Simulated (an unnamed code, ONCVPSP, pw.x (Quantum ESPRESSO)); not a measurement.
# Al: does the ONCV potential hold in the solid?

```
Element                 : Al (Z = 13)
Generator               : ONCVPSP 4.0.1.1 (patched build)
Type                    : optimised norm-conserving Vanderbilt (ONCV)
Functional              : LDA (Perdew-Wang 92)
Relativity              : scalar-relativistic
Frozen core             : [Ne]
Valence charge          : 3
Reference configuration : 3s2 (charge +1)
Partial waves           : 3s: rc 1.80 bohr, ncon 4, nbas 8, qcut 3 1/bohr, local; p scattering state at 0.23 Ha: rc 2.00 bohr, ncon 4, nbas 8, qcut 3.7 1/bohr, 2 projectors, debl 3 Ha; d scattering state at 0.36 Ha: rc 1.80 bohr, ncon 4, nbas 9, qcut 4.7 1/bohr, 2 projectors, debl 2.9 Ha
Local potential         : the s channel
Core correction         : none
```

In the p channel the program set the typed energies aside and used 0.050, 3.050 Ha.

Atomic tests: cutoffs needed: 10 Ha and 43 Ha (the cutoffs (Ha) at which the residual kinetic energy of the hardest occupied pseudo-wave falls to 1 and 0.1 mHa per electron) The cutoffs count occupied waves only; projector 2 of the d channel, the hardest unoccupied one, needs 47 Ha at the loose tolerance.; ghost test: no bound ghost flagged; no localised positive-energy state flagged; largest excitation error: +61 meV (all-electron minus pseudo) for 3s1, out of 4 test configurations.

Crystal test: bcc Al in pw.x 7.5, no spin, 14³ k-points, Fermi–Dirac smearing 0.01 Ry, cutoffs 100/400 Ry. The lattice is a test structure that the element need not adopt, and mesh and smearing are coarse.

pw.x input:

```
&control
  calculation='scf', prefix='x', pseudo_dir='./', outdir='./tmp', tstress=.true., disk_io='low'
/
&system
  ibrav=0, nat=1, ntyp=1, ecutwfc=100, ecutrho=400, nbnd=8,
  occupations='smearing', smearing='fd', degauss=0.01
/
&electrons
  conv_thr=1e-09, mixing_beta=0.4, electron_maxstep=70
/
ATOMIC_SPECIES
Al 1.0 Al.UPF
CELL_PARAMETERS angstrom
  -1.59470909 1.59470909 1.59470909
  1.59470909 -1.59470909 1.59470909
  1.59470909 1.59470909 -1.59470909
ATOMIC_POSITIONS crystal
Al 0.0000 0.0000 0.0000
K_POINTS automatic
14 14 14 0 0 0
```

```bash
pw.x < Al.scf.in > Al.scf.out
```

How does the run end?

It converges; the pressure is -1.52 GPa against 0.10 GPa from all-electron LAPW. This is a poor potential for the solid. The log shows:

```
Message from routine setup:
     using ibrav=0 with symmetry is DISCOURAGED, use correct ibrav instead
     lattice parameter (alat)  =       5.2196  a.u.
     unit-cell volume          =     109.4715 (a.u.)^3
     number of electrons       =         3.00
     number of Kohn-Sham states=            8
     kinetic-energy cutoff     =     100.0000  Ry
     charge density cutoff     =     400.0000  Ry
     scf convergence threshold =      1.0E-09
     Exchange-correlation= SLA  PW   NOGX NOGC
     number of k points=   104  Fermi-Dirac smearing, width (Ry)=  0.0100
     iteration #  1     ecut=   100.00 Ry     beta= 0.40
     total energy              =      -4.20383919 Ry
     estimated scf accuracy    <       0.02732507 Ry
     iteration #  2     ecut=   100.00 Ry     beta= 0.40
     total energy              =      -4.20181375 Ry
     estimated scf accuracy    <       0.00910368 Ry
     iteration #  3     ecut=   100.00 Ry     beta= 0.40
     total energy              =      -4.20193102 Ry
     estimated scf accuracy    <       0.00000167 Ry
     iteration #  4     ecut=   100.00 Ry     beta= 0.40
     total energy              =      -4.20193311 Ry
     estimated scf accuracy    <       0.00000012 Ry
     iteration #  5     ecut=   100.00 Ry     beta= 0.40
     total energy              =      -4.20193312 Ry
     estimated scf accuracy    <          2.7E-09 Ry
     iteration #  6     ecut=   100.00 Ry     beta= 0.40
     the Fermi energy is     7.8387 ev
!    total energy              =      -4.20193312 Ry
     estimated scf accuracy    <          3.0E-11 Ry
     smearing contrib. (-TS)   =      -0.00171340 Ry
     The total energy is F=E-TS. E is the sum of the following terms:
     one-electron contribution =       2.83857184 Ry
     hartree contribution      =       0.00476385 Ry
     xc contribution           =      -1.60927440 Ry
     ewald contribution        =      -5.43428101 Ry
     convergence has been achieved in   6 iterations
          total   stress  (Ry/bohr**3)                   (kbar)     P=      -15.21
```

Timing: one of the runs behind this, made with ONCVPSP, took 3.8 s (wall time) on one thread of Arm Neoverse N1. Command: `oncvpsp.x < Al.dat > Al.out`. The machine was shared with other jobs, which can slow a run.
